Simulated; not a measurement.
# Trial structures of HfB3: starts and ends

The calculation used DFT PBE, scalar-relativistic, plane waves, PAW. Settings: cutoff 420 eV, Γ-centred meshes spaced at most about 0.3 Å⁻¹, and about 0.25 Å⁻¹ or finer for metals (2π included), Gaussian smearing. No spin polarisation in the final relaxations.

Each guess was relaxed in cell and atoms at zero pressure, within the symmetry of its start. Temperature and zero-point effects are left out. Coordination counts B atoms around Hf (those within 1.25 times the shortest such distance or 1.15 times the sum of covalent radii; a plus sign parts nearer from farther groups).

| guess | made from | start group | V start (Å³/atom) | end group | V end (Å³/atom) | coordination at the end | gap on mesh (eV) | E over the lowest end (meV/atom) |
| --- | --- | --- | --- | --- | --- | --- | --- | --- |
| 1 | random cell | Im-3m | 11.9 | Im-3m | 11.8 | Hf 6 | 0 | 830 |
| 2 | AlV3 type | Pm-3n | 10.3 | ? | ? | ? | ? | ? |
| 3 | Mn3Fe type | Pmmm | 11.4 | P4/mmm | 9.7 | Hf 10 | 0 | 0 |
| 4 | BiF3 type | Fm-3m | 8.7 | Fm-3m (BiF3 (D0_3)) | 10.2 | Hf 8+6 | 0 | 701 |
| 5 | TiPd3 type | Pm-3m | 10.8 | Pm-3m (Cu3Au (L1_2)) | 9.8 | Hf 12 | 0 | 6 |

Guess 2 as it starts:

```
Hf B
1.0
     4.34751    0.00000    0.00000
     0.00000    4.34751    0.00000
     0.00000    0.00000    4.34751
Hf B
2 6
Direct
  0.00000 0.00000 0.00000
  0.50000 0.50000 0.50000
  0.25000 0.00000 0.50000
  0.75000 0.00000 0.50000
  0.00000 0.50000 0.25000
  0.00000 0.50000 0.75000
  0.50000 0.75000 0.00000
  0.50000 0.25000 0.00000
```

Question: Fill in the missing row: what does this guess relax into, and where does it rank?

Answer: It ends in the A15 type, space group Pm-3n (No. 223), with a = 4.348 Å, 10.3 Å³/atom and no gap. It lies 0.41 eV/atom over the lowest end, above guess 5 and below guess 4. Counting B atoms around Hf, this end has Hf 12 and the lowest (guess 3) has Hf 10. The lowest (guess 3) holds B–B pairs (shortest 1.63 Å); in this end the shortest B–B distance is 2.17 Å, near bonding range too.

```
Hf B
1.0
     4.34751    0.00000    0.00000
     0.00000    4.34751    0.00000
     0.00000    0.00000    4.34751
Hf B
2 6
Direct
  0.00000 0.00000 0.00000
  0.50000 0.50000 0.50000
  0.25000 0.00000 0.50000
  0.75000 0.00000 0.50000
  0.00000 0.50000 0.25000
  0.00000 0.50000 0.75000
  0.50000 0.75000 0.00000
  0.50000 0.25000 0.00000
```

The zero of energy is the elements' standard structures at the same level; no fitted shifts are applied.

Question: Is the lowest end bound against the elements?

Answer: No: its formation energy is +0.45 eV/atom. The separate elements lie lower, so it is unstable against them.

For metals, differences of a few meV/atom aren't resolved. These runs have no spin–orbit coupling, which can matter for Hf. A magnetic state wasn't ruled out in cells without spin, among them P4/mmm, Pm-3m, Fm-3m, Im-3m. Cells relaxed within their symmetry can be saddle points; a later kick test found a lower structure for HfB3 P4/mmm. A lower structure may well exist outside this small set. Some structure types and database cells were kept out of the candidates from the start, so a known form may be missing.

The two lowest ends, P4/mmm and the Cu3Au type, are effectively level, with the A15, BiF3-type and Im-3m ends far above them. Density follows this order only loosely, since the BiF3-type end is denser than A15 yet higher in energy. Boron pairing alone doesn't explain the ranking either: P4/mmm has short B–B pairs, while the Cu3Au type has B–B contacts as long as its Hf–B ones. This suggests that the gain from pairing is largely offset by less favourable Hf–B bonding or strain.

The positive formation energy probably reflects the trial structures more than any weakness of Hf–B bonding. HfB2 is a very stable refractory compound, in which hafnium donates charge to honeycomb boron sheets and its d states mix with the boron p states. Close-packed intermetallic prototypes offer boron no such extended covalent network. The result therefore counts against these particular arrangements, not against the composition, for which the more telling test would be decomposition into HfB2 and boron.

Cost: 5 of the runs behind this (PBE cell relaxation; inputs of 4 to 8 atoms) took 16 to 59 s of wall time each (median 19 s), on one thread of Intel Xeon at 2.7 GHz. Launch command: `dft run input.yaml --threads 1 --pin off --max-ram 2560MiB --backend cpu --events-out ev --progress --plain --runs-dir out`. The hosts were shared with other jobs. The program was a development build.
